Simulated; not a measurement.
Trial structures of Si₂I: starts and ends

Method: DFT PBE, scalar-relativistic, plane waves, PAW. All cells share a 420 eV cutoff and Γ-centred k meshes spaced at most about 0.3 Å⁻¹ (about 0.25 or finer for metals, 2π included). No spin polarisation in the final relaxations.

Each guess was relaxed in cell and atoms at zero pressure, within the symmetry of its start. These are static total energies at zero pressure. Coordination counts I atoms around Si (those within 1.25 times the shortest such distance or 1.15 times the sum of covalent radii, 1.27 where that leaves under three; a plus sign parts nearer from farther groups; the shortest distance is added where it exceeds 1.18 times the sum of covalent radii; a slash parts the counts of unlike sites).

```
guess   made from  start group  V start (Å³/atom)      end group  V end (Å³/atom)       coordination at the end  gap on mesh (eV)  E over the lowest end (meV/atom)
    1  MgGa2 type        P-62m               26.0          P-62m             24.4  Si 4 from 3.2 Å/6 from 3.9 Å                 0                               254
    2  Ta2Se type       P4/nmm               22.9         P4/nmm             25.6             Si 1/4 from 3.9 Å                 0                                 0
    3  Gd2Tl type     P6_3/mmc               24.6              ?                ?                             ?                 ?                                 ?
    4  LaCd2 type       P6/mmm               25.8  P6/mmm (AlB2)             24.7               Si 6 from 3.5 Å                 0                               117
    5  CeRh2 type        Fd-3m               23.7          Fd-3m             21.3               Si 6 from 3.3 Å                 0                               503
    6   ZrS2 type        P-3m1               26.3          P-3m1             23.8             Si 3+3 from 3.2 Å                 0                                42
```

Guess 3 as it starts:

```
Si I
1.0
     5.15167    0.00000    0.00000
    -2.57583    4.46147    0.00000
     0.00000    0.00000    6.42646
Si I
4 2
Direct
  0.33333 0.66667 0.75000
  0.66667 0.33333 0.25000
  0.00000 0.00000 0.00000
  0.00000 0.00000 0.50000
  0.33333 0.66667 0.25000
  0.66667 0.33333 0.75000
```

Task: Fill in the missing row: what does this guess relax into, and where does it rank?

Result: It ends in space group P6_3/mmc (No. 194), with a = 5.441 Å, c = 5.495 Å, 23.5 Å³/atom and no gap. It lies 0.73 eV/atom over the lowest end, above guess 5 and so the highest of the set. Counting I atoms around Si, this end has Si 2+3/6 from 3.4 Å and the lowest (guess 2) has Si 1/4 from 3.9 Å. The lowest (guess 2) holds Si–Si nets (shortest 2.49 Å); in this end the shortest Si–Si distance is 2.75 Å, near bonding range too.

```yaml
crystal:
  lattice:
    - [5.44130, 0.00000, 0.00000]
    - [-2.72065, 4.71231, 0.00000]
    - [0.00000, 0.00000, 5.49498]
  atoms:
    - { symbol: Si, position: [0.33333, 0.66667, 0.75000] }
    - { symbol: Si, position: [0.66667, 0.33333, 0.25000] }
    - { symbol: Si, position: [0.00000, 0.00000, 0.00000] }
    - { symbol: Si, position: [0.00000, 0.00000, 0.50000] }
    - { symbol: I, position: [0.33333, 0.66667, 0.25000] }
    - { symbol: I, position: [0.66667, 0.33333, 0.75000] }
```

Energies over the elements count from the elements' standard structures at the same level, with no fitted energy shifts.

Task: Is the lowest end bound against the elements?

Result: No: its formation energy is +0.31 eV/atom. A positive value: parting into the elements would lower its energy.

No dispersion correction is applied, so the spacing and binding between layers, chains or molecules are poorly described (P4/nmm, P6/mmm), and this can change margins and order among such cells. Spin–orbit coupling, which can matter for I, is left out. In P-3m1, P6/mmm an odd number of electrons in the primitive cell allows no gap without spin; a larger cell or a magnetic state could open one. A magnetic state wasn't ruled out in cells without spin, among them P-3m1, P6/mmm, P-62m, Fd-3m, P6_3/mmc. The reference form of I is held partly by dispersion forces, which this level lacks. Cells relaxed within their symmetry can be saddle points. A lower structure may well exist outside this small set. Some structure types and database cells were kept out of the candidates from the start, so a known form may be missing.

Run times: 6 of the runs behind this (PBE cell relaxation; inputs of 3 to 6 atoms) took 10 to 72 s of wall time each (median 28 s), on one thread of Intel Xeon 6975P-C (Granite Rapids). Launch command: `dft run input.yaml --threads 1 --pin off --max-ram 2560MiB --backend cpu --events-out ev --progress --plain --runs-dir out`. The hosts were shared with other jobs. The program was a development build.
